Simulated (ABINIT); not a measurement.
The system is VAs.

```
V As
1.0
     3.06811    0.00000    0.00000
     0.00000    3.06811    0.00000
     0.00000    0.00000    3.06811
V As
1 1
Direct
  0.00000 0.00000 0.00000
  0.50000 0.50000 0.50000
```

The cell was built by a generator and needn't be a form met in nature.

* Program: ABINIT 10.8.3 (patched build)
* Task: relaxation of cell and atoms
* Functional: LDA-Teter
* Potentials or basis: JTH PAW LDA v2.0 sp
* Cutoff: 408 eV
* k mesh: 7 × 7 × 7
* Occupations: fermi-dirac, width 0.05 eV
* Spin: collinear spin, ferromagnetic start
* Starting moments: [2.0, 0.0] μB

At the start: pressure -8.6 GPa; volume 14.44 Å³/atom.

**Question.** How do energy, volume and symmetry change on relaxing?

**Answer.** Over 5 steps the energy falls by 22.0 meV/atom and the volume is 13.66 Å³/atom (-5.4 %); space group Pm-3m (No. 221, to 0.05 Å); moment 0.00 μB per cell.

The path:
| step | energy change (eV) | largest force (eV/Å) | pressure (GPa) | volume (Å³) |
| --- | --- | --- | --- | --- |
| 1 | 0.0000 | 0.0000 | -8.65 | 28.88 |
| 2 | -0.0319 | 0.0000 | -4.76 | 28.12 |
| 3 | -0.0439 | 0.0000 | 0.42 | 27.26 |
| 4 | -0.0440 | 0.0000 | -0.02 | 27.33 |
| 5 | -0.0440 | 0.0000 | 0.00 | 27.33 |

Final structure:
```yaml
crystal:
  lattice:
    - [3.01211, 0.00000, 0.00000]
    - [0.00000, 3.01211, 0.00000]
    - [0.00000, 0.00000, 3.01211]
  atoms:
    - { symbol: V, position: [0.00000, 0.00000, 0.00000] }
    - { symbol: As, position: [0.50000, 0.50000, 0.50000] }
```

Caveat: this set keeps more shells in the core, which shifts pressures and gaps.

Cost: the LDA-Teter cell relaxation behind this (2 atoms in its input) took 45 s of wall time on one thread of Intel Xeon Platinum 8488C (Sapphire Rapids). The command was `abinit run.abi > log 2>&1`. The host was shared with other jobs, which can slow a run.
